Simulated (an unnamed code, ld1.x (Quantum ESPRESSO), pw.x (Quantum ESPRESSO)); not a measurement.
## From atom to crystal: TM potential for Ta (Z = 73)

Ta (Z = 73), norm-conserving Troullier–Martins (Kleinman–Bylander form), made with ld1.x (Quantum ESPRESSO) 7.5 (PBE, scalar-relativistic). Core [Kr] 4d10 4f14 5s2, reference 5p6 5d3 6s2 6p0. Waves: 5p (bound): rc 2.12 bohr; 5d (bound): rc 2.15 bohr; 6s (bound): rc 2.80 bohr. Local part: the s channel. Core correction: none.

Atomic tests: cutoffs needed: 30 Ry and 40 Ry (the cutoffs (Ry, on a coarse ladder) from which the occupation-weighted sum of valence levels, in a spherical-Bessel basis at the reference potential, stays within 10 and 1 mRy of its value at 400 Ry); ghost test: no extra level below or beside the all-electron valence levels (p, d, s, f tested) (spherical-Bessel basis up to 400 Ry, 20 bohr box); configuration tests: 1 of 7 tests not solved or not reliable.

Crystal test: sc Ta in pw.x 7.5, no spin, 12³ k-points, Fermi–Dirac smearing 0.01 Ry, cutoffs 50/200 Ry. The reference is all-electron LAPW (unnamed code) with the same functional, mesh and smearing; V0 and B0 come from Birch–Murnaghan fits to the pressures at five volumes. Errors are pseudo minus all-electron; Δ is the rms difference of the E(V) curves that follow from these fits, minima aligned, over ±6 % about the mean V0. Mesh and smearing are coarse, so the numbers serve the comparison and aren't converged zero-temperature values; the lattice is a test structure that the element need not adopt.

```
V (Å³/atom)  P all-electron (GPa)  P pseudo (GPa)
     19.357                 10.29           32.28
     19.867                  5.78           26.09
     20.376                  1.79           20.61
     20.885                 -1.75           15.75
     21.395                 -4.87           11.44
```

All-electron: a0 = 2.742 Å (V0 = 20.63 Å³/atom), B0 = 143.1 GPa.

Pseudopotential: mean pressure error (GPa): +18.99. The pressure does not cross zero within the volumes sampled, so no fit is given. The largest radius (2.80 bohr) exceeds half the bond length (2.58 bohr), so the spheres overlap, which is one possible source of error among others. This is a poor potential for the solid. Atomic configuration tests: 1 of 7 tests not solved or not reliable.

Problem. At the middle volume, how do free energy and pressure move when the wave cutoff is lowered (ecutrho kept at four times it)?

Solution.

```json
{"cutoff (Ry)": "22", "shift of F (meV/atom)": "+505.7", "shift of P (GPa)": "-20.39"}
{"cutoff (Ry)": "30", "shift of F (meV/atom)": "+51.7", "shift of P (GPa)": "-1.38"}
{"cutoff (Ry)": "40", "shift of F (meV/atom)": "+9.4", "shift of P (GPa)": "-0.32"}
```

The run at the middle volume (84 k-points, 6 iterations) took about 6.9 s on one core of a shared host (Neoverse-V1, 32 threads, 247 GiB, load 21).
